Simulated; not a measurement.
# Zn2TeS: the cost of one run

All numbers below are computed with an electronic-structure code (DFT, plane waves, PAW, no spin polarisation).

## (1) The system as given

The cell holds 4 atoms (STeZn2): a = 7.060 Å, b = 7.060 Å, c = 7.060 Å, α = 33.56°, β = 33.56°, γ = 33.56°.

As a file:

```
CELL_PARAMETERS angstrom
2.03863 1.17700 6.65651
-2.03863 1.17700 6.65651
0.00000 -2.35400 6.65651
ATOMIC_POSITIONS crystal
S 0.99957 0.99957 0.99957
Te 0.50120 0.50120 0.50120
Zn 0.63336 0.63336 0.63336
Zn 0.11587 0.11587 0.11587
```

## (2) Run 1: PBE

File input.yaml:

```yaml
crystal:
  lattice:
    - [2.0386266601, 1.177001651, 6.6565143921]
    - [-2.0386266601, 1.177001651, 6.6565143921]
    - [0.0, -2.3540033019, 6.6565143921]
  atoms:
    - { symbol: S, position: [-0.0004258613, -0.0004258613, -0.0004258613] }
    - { symbol: Te, position: [0.5011982786, 0.5011982786, 0.5011982786] }
    - { symbol: Zn, position: [0.6333611069, 0.6333611069, 0.6333611069] }
    - { symbol: Zn, position: [0.1158664758, 0.1158664758, 0.1158664758] }
kpoints:
  mp_grid: { grid: [4, 4, 4] }
hamiltonian:
  xc: pbe
scf:
  occupations: { method: fermi_dirac, width: 0.086 }
md:
  ensemble: nvt_langevin
  temperature: 1000
  timestep: 1.0
  n_steps: 40
  initial_velocities: maxwell_boltzmann
  seed: 9667
```

Run with:

```
dft run input.yaml --threads 4 --pin off --max-ram 3686MiB --backend cpu --events-out ev --progress --plain --runs-dir out
```

**Question.** How long does this run take on 4 threads of Arm Neoverse N1, shared host, and how much memory does it need?

About 1.9 min, with a peak of 0.51 GiB.
